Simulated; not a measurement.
## Trial structures of Sr3Ta2O: starts and ends

Computed with DFT PBE, scalar-relativistic, plane waves, PAW. Settings: cutoff 420 eV, Γ-centred meshes spaced at most about 0.3 Å⁻¹, and about 0.25 Å⁻¹ or finer for metals (2π included), Gaussian smearing. No spin polarisation in the final relaxations.

Each guess was relaxed in cell and atoms at zero pressure, within the symmetry of its start. All energies are static (0 K, no zero-point motion). Coordination counts Sr or Ta atoms around O (for each partner element, those within 1.25 times its shortest distance or 1.15 times the sum of covalent radii, where it is the nearest in units of that sum or under 1.3; a plus sign parts groups by distance over the sum of covalent radii).

```
guess      made from  start group  V start (Å³/atom)  end group  V end (Å³/atom)  coordination at the end  gap on mesh (eV)  E over the lowest end (meV/atom)
    1  Eu2Si3Au type        P-6m2               24.1      P-6m2             26.6                      O 5                 0                               686
    2  CeAl2Ag3 type         Cmmm               21.5       Cmmm             33.7                      O 4                 0                               337
    3    random cell       P6/mmm               27.0          ?                ?                        ?                 ?                                 ?
    4    Zr2P3S type         P4mm               19.3       P4mm             27.8                    O 1+4                 0                                 0
```

Guess 3 as it starts:

```cif
data_structure
_symmetry_space_group_name_H-M 'P6/mmm'
_symmetry_Int_Tables_number 191
_cell_length_a 5.8230
_cell_length_b 5.8230
_cell_length_c 5.5259
_cell_angle_alpha 90.000
_cell_angle_beta 90.000
_cell_angle_gamma 120.000
_cell_volume 162.27
loop_
_atom_site_label
_atom_site_type_symbol
_atom_site_symmetry_multiplicity
_atom_site_Wyckoff_symbol
_atom_site_fract_x
_atom_site_fract_y
_atom_site_fract_z
_atom_site_occupancy
Sr1 Sr 3 f 0.50000 0.00000 0.00000 1
Ta1 Ta 2 e 0.00000 0.00000 0.79154 1
O1 O 1 b 0.00000 0.00000 0.50000 1
```

Problem. Fill in the missing row: what does this guess relax into, and where does it rank?

Solution. It ends in space group P6/mmm (No. 191), with a = 7.200 Å, c = 6.204 Å, 46.4 Å³/atom and no gap. It lies 0.33 eV/atom over the lowest end, above guess 4 and within the noise of guess 2. Counting Sr or Ta atoms around O, this end has O 2 and the lowest (guess 4) has O 1+4.

```xyz
6
Lattice="7.2004 0.0000 0.0000 -3.6002 6.2357 0.0000 0.0000 0.0000 6.2038" Properties=species:S:1:pos:R:3 pbc="T T T"
Sr    3.6002    0.0000    0.0000
Sr   -1.8001    3.1178    0.0000
Sr    1.8001    3.1178    0.0000
Ta    0.0000    0.0000    5.0001
Ta    0.0000    0.0000    1.2037
O     0.0000    0.0000    3.1019
```

Energies over the elements count from the elements' standard structures at the same level (O₂ as a molecule), with no fitted energy shifts.

Problem. Is the lowest end bound against the elements?

Solution. No: its formation energy is +0.17 eV/atom. A positive value: parting into the elements would lower its energy.

The k mesh leaves some 4 meV/atom of noise in the energy of each metallic cell. Spin–orbit coupling, which can matter for Ta, is left out. A magnetic state wasn't ruled out in cells without spin, among them P6/mmm, P-6m2. Cells relaxed within their symmetry can be saddle points. A lower structure may well exist outside this small set. Some structure types and database cells were kept out of the candidates from the start, so a known form may be missing.

Cost: 4 of the runs behind this (PBE cell relaxation; inputs of 6 atoms) took 62 s to 4 min of wall time each, on one thread of Intel Xeon Platinum 8375C (Ice Lake). Launch command: `dft run input.yaml --threads 1 --pin off --max-ram 2560MiB --backend cpu --events-out ev --progress --plain --runs-dir out`. The hosts were shared, so the times are rough. The program was a development build.
